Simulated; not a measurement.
A crystal relaxed with r2SCAN in a PAW code has space group P4/mmm (No. 123) and a = 4.019 Å, c = 5.575 Å.

```tsv
atom	site	x	y	z
Cl	1a	0.0000	0.0000	0.0000
Xx	1b	0.0000	0.0000	0.5000
I	1d	0.5000	0.5000	0.5000
Xx	1c	0.5000	0.5000	0.0000
```

The r2SCAN gap is direct at R: 5.29 eV. With HSE06 the gap is 5.64 eV and direct, at R. Meshes: r2SCAN 6×6×6, HSE06 4×4×4. r2SCAN's ε∞ is 3.3 along x and y, 3.2 along z.

Task: Which element is Xx?
A. Ag
B. Cs
C. Li
D. Na

Result: C. Xx is Li: an ordered 4-atom cell of Li2ICl on the rocksalt lattice (P4/mmm). Around Cl lie 6 Li at 2.79–2.84 Å; around Li lie 2 Cl at 2.79 Å and 4 I at 2.84 Å; around I lie 6 Li at 2.79–2.84 Å; around Li lie 2 I at 2.79 Å and 4 Cl at 2.84 Å.

Values at 0 K without nuclear motion; spin polarisation is off, and the phase may be a hypothetical one.

No spin-orbit coupling is included; it can move band edges with weight on the heavy atoms by tenths of an eV.

The meshes of the hybrids are coarse, so their gaps aren't converged to the digits shown.

Run times: 7 timed runs behind this (inputs of 4 atoms) took 4.6 s to 1.7 min of wall time each (median 17 s), on 2 threads of Arm Neoverse V1. Among them: r2SCAN single point, 7.4 s; r2SCAN relaxation, 17 s; HSE06 single point, 68 s. This isn't a like-for-like benchmark. The hosts were shared, and the program was a development build.
